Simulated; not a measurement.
An input:

```yaml
crystal:
  lattice:
    - [2.8330063848, 0.0, 0.0]
    - [-1.4165031924, 2.4534554983, 0.0]
    - [0.0, 0.0, 4.7351445465]
  atoms:
    - { symbol: Pd, position: [0.3333333333, 0.6666666667, 0.25] }
    - { symbol: Pd, position: [0.6666666667, 0.3333333333, 0.75] }
hamiltonian:
  xc: blyp
  pseudopotentials:
    kind: paw
    paw:
      Pd: "pseudopotentials/Pd.paw"
basis:
  ecutwfc: 420
  fft_grid_basis: typed
kpoints:
  mp_grid: { grid: [21, 21, 11], shift: [0, 0, 0] }
magnetization:
  spin_polarized: false
scf:
  occupations: { method: fermi_dirac, width: 0.1 }
```

and its output:

```
Engine: dft, aarch64-unknown-linux-gnu
Pseudopotentials: kind: paw
Pseudopotential: Pd, paw, valence charge 18, recommended cutoff 420 eV (normal) 
Functional definition: BLYP
  parameter beta = 0.0042
  parameter a = 0.04918
  parameter b = 0.132
  parameter c = 0.2533
  parameter d = 0.349
  exchange = b88_x(beta = beta)
  correlation = lyp_c(a = a, b = b, c = c, d = d)
Crystal: 2 atoms, lattice volume = 32.912 Å³
Basis set: ecut = 420 eV, 651 PW (Γ), exchange–correlation on 40×40×64 points (8 copies of the dense FFT grid, shifted against one another)
Bands: 22, of which v1, the nominal top of the filled ones, is band 18 counted from 1 (17 counted from 0)
Symmetry: 24 space group operations
Space group: P63/mmc (ITA 194), of the structure as read, at distance tolerance 3.2e-5 Å
k-points: 288 of 4851
Non-local potential: Pd, projectors of the file, l = 0: 2, l = 1: 2, l = 2: 2, l = 3: 1
PAW form: soft (Blöchl's): semilocal exchange-correlation on the pseudo side does not see the compensation charge
PAW frozen core: Pd, regenerated for the run's functional, and the local potential with it (the file was generated under x = pbe(κ = 0.804, μ = 0.2195149727645171), c = pbe(β = 0.06672455060314922))
PAW one-centre angular grid: Pd, 590 points (default); XC on 64 Gauss nodes
Initial density: superposition of atomic densities (neutral atoms: chi_scale 0, normalization atom), corrected by the library's trained network
Initial wavefunctions: pseudopotential atomic-orbital guess
Functional: x = b88, c = lyp
SCF iter   1: F=—  HF=-13975.215586 eV  |F-HF|=—  |Δ(HF+E_count)|=         —  Δρ=1.26e-2  dr2=5.59e-2  ethr=1.77e-3  ⟨swp⟩=5.0  Hψ=28239  notcnv=0
SCF iter   2: F=—  HF=-13975.206047 eV  |F-HF|=—  |Δ(HF+E_count)|=   9.54e-3  Δρ=5.87e-3  dr2=1.19e-2  ethr=1.55e-4  ⟨swp⟩=1.0  Hψ=8641  notcnv=0
SCF iter   3: F=—  HF=-13975.204525 eV  |F-HF|=—  |Δ(HF+E_count)|=   1.52e-3  Δρ=1.58e-3  dr2=7.43e-4  ethr=3.30e-5  ⟨swp⟩=2.3  Hψ=8852  notcnv=0
SCF iter   4: F=—  HF=-13975.204626 eV  |F-HF|=—  |Δ(HF+E_count)|=   1.02e-4  Δρ=2.97e-4  dr2=1.92e-5  ethr=2.06e-6  ⟨swp⟩=2.2  Hψ=8616  notcnv=0
SCF iter   5: F=—  HF=-13975.204632 eV  |F-HF|=—  |Δ(HF+E_count)|=   5.62e-6  Δρ=7.07e-5  dr2=1.28e-6  ethr=5.33e-8  ⟨swp⟩=2.0  Hψ=8469  notcnv=0
SCF iter   6: F=-13975.204633 eV  HF=-13975.204633 eV  |F-HF|=7.35e-8  |Δ(HF+E_count)|=   1.46e-6  Δρ=2.18e-5  dr2=9.91e-8  ethr=2.78e-10  ⟨swp⟩=3.0  Hψ=15171  notcnv=0
SCF 1 converged in 6 iterations: F = -13975.204633 eV  dr2 = 9.91e-8
SCF converged after 6 iterations
Free energy (F): -13975.204633 eV
Harris-Foulkes:  -13975.204633 eV  (|F-HF|=7.35e-8)
Internal energy: -13975.057723 eV  (E = F + TS)
E sigma→0 (E₀):  -13975.131178 eV
Entropy (-TS):   -0.146911 eV (-73.455 meV/atom)
Fermi energy:    17.554072 eV
--- Per-component energies (eV) ---
  E_band       = -340.255372
  E_kinetic    = 1026.179433
  E_local      = -3809.339487  (includes V_loc(G=0)·N_el)
  E_nonlocal   = 432.355687
  E_hartree    = 1539.620106
  E_xc         = -330.626703
  E_vxc        = -413.955591  (∫ρ·V_xc dr)
  E_paw        = -7536.213788  (= ΣΔE_a)
  E_vpaw       = -654.739843  (= ΣTr[D̂ρ^β])
  E_aug_tail   = 0.000363  (compensation charges beyond the density's cutoff)
  E_ewald      = -5297.206990
  E_core_change = 0.173656  (= ΣΔE_core)
  E_smearing   = -0.146911  (= −TS)
  E_closure    = -0.000000  (closes the sum)
  Σ components = -13975.204633   (vs F -13975.204633, Δ=0.00e0)
```

Time and hardware: the run behind this (2 atoms in its input) needed 4 s (wall time) on 2 threads of Arm Neoverse V1. The host was shared with other jobs. The program was a development build.
